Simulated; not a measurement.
Cs3Be: from a trial structure to a relaxed crystal

Theory: DFT PBE, scalar-relativistic, plane waves, PAW. Cutoff 420 eV, Γ-centred k mesh, Gaussian smearing, no spin polarisation in the final step.

The start puts Cs3Be on the BiF3 (D0_3) structure type (Fm-3m, No. 225), with Be in place of Bi, Cs in place of F, at a guessed volume.

```
CELL_PARAMETERS angstrom
0.00000 4.34853 4.34853
4.34853 0.00000 4.34853
4.34853 4.34853 0.00000
ATOMIC_POSITIONS crystal
Cs 0.50000 0.50000 0.50000
Cs 0.25000 0.25000 0.25000
Cs 0.75000 0.75000 0.75000
Be 0.00000 0.00000 0.00000
```

Cell and atoms relax at zero pressure; the relaxation can't lower the symmetry of the start.

Formation energies are uncorrected and refer to the elements' standard structures at the same level.

Problem. Describe the relaxed structure.

Solution. It keeps Fm-3m (No. 225). The result has the BiF3 (D0_3) structure. Conventional cell: a = 10.100 Å. Cs on Wyckoff site b (1 atom of the primitive cell) has 8 Cs at 4.37 Å and 6 Be at 5.05 Å; Cs on Wyckoff site c (2 atoms of the primitive cell) is coordinated by 4 Be at 4.37 Å, 4 Cs at 4.37 Å and 6 Cs at 5.05 Å; Be has 8 Cs at 4.37 Å and 6 Cs at 5.05 Å.

```xyz
4
Lattice="0.0000 5.0499 5.0499 5.0499 0.0000 5.0499 5.0499 5.0499 0.0000" Properties=species:S:1:pos:R:3 pbc="T T T"
Cs    5.0499    5.0499    5.0499
Cs    2.5250    2.5250    2.5250
Cs    7.5749    7.5749    7.5749
Be    0.0000    0.0000    0.0000
```

Problem. What are its volume, energy, density and gap?

Solution. The volume per atom is 64.39 Å³, the density is 2.63 g/cm³ and the energy over the elements is 0.72 eV/atom. The gap on the 8×8×8 mesh is 0 eV (a metal).

The final run used a 8×8×8 mesh on its 4-atom cell and 0.10 eV smearing. For metals, differences of a few meV/atom aren't resolved. Symmetry constrained the relaxation, so the result can be a saddle point.

Cost: 3 runs of about 1.9 core-minutes in all, on Intel Xeon 6975P-C (Granite Rapids) (shared hosts).